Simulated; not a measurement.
All numbers below come from DFT PBE, scalar-relativistic, plane waves, PAW. All cells share a 420 eV cutoff and Γ-centred k meshes spaced at most about 0.3 Å⁻¹ (2π included). No spin polarisation.

All energies are static (0 K, no zero-point motion).

Question: Which of these relaxed structures of LaTlCl₄ is the lowest in energy?
A.

Space group P4/mmm (No. 123). a = 4.901 Å, b = 4.901 Å, c = 7.705 Å, α = 90.00°, β = 90.00°, γ = 90.00°
```json
{"atom": "La", "site": "1a", "symmetry": "4/mmm", "x": "0.0000", "y": "0.0000", "z": "0.0000"}
{"atom": "Tl", "site": "1d", "symmetry": "4/mmm", "x": "0.5000", "y": "0.5000", "z": "0.5000"}
{"atom": "Cl", "site": "4i", "symmetry": "2mm.", "x": "0.5000", "y": "0.0000", "z": "0.7858"}
```

B.

Space group Cmmm (No. 65). a = 9.994 Å, b = 10.368 Å, c = 4.463 Å, α = 90.00°, β = 90.00°, γ = 90.00°
```tsv
atom	site	symmetry	x	y	z
La	2c	mmm	0.5000	0.0000	0.5000
Tl	2a	mmm	0.0000	0.0000	0.0000
Cl	4h	2mm	0.7736	0.0000	0.5000
Cl	4i	m2m	0.5000	0.8268	0.0000
```

C.

Space group Amm2 (No. 38). a = 4.302 Å, b = 9.255 Å, c = 12.872 Å, α = 90.00°, β = 90.00°, γ = 90.00°
```csv
atom,site,symmetry,x,y,z
La,2b,mm2,0.5000,0.5000,0.9173
Tl,2a,mm2,0.0000,0.5000,0.2138
Cl,4d,m..,0.0000,0.6820,0.8505
Cl,4e,m..,0.5000,0.6836,0.0837
```

Answer: A. The next of these, B, lies 16 meV/atom higher. Counting Cl atoms around La and Tl (those within 1.25 times the shortest such distance or 1.15 times the sum of covalent radii; the shortest distance is added where it is long for a bond): A has La 8, Tl 8 from 3.3 Å; B has La 6, Tl 6 from 3.2 Å; C has La 6, Tl 6 from 3.2 Å. All come from invented guesses. The lowest form computed isn't among them: it has space group R-3m (No. 166), 31.8 Å³/atom and lies 5 meV/atom below the best shown.

Spin–orbit coupling, which can matter for Tl, is left out. Cells relaxed within their symmetry can be saddle points. Some candidate types were left out of the draw beforehand, so a known form may be missing.
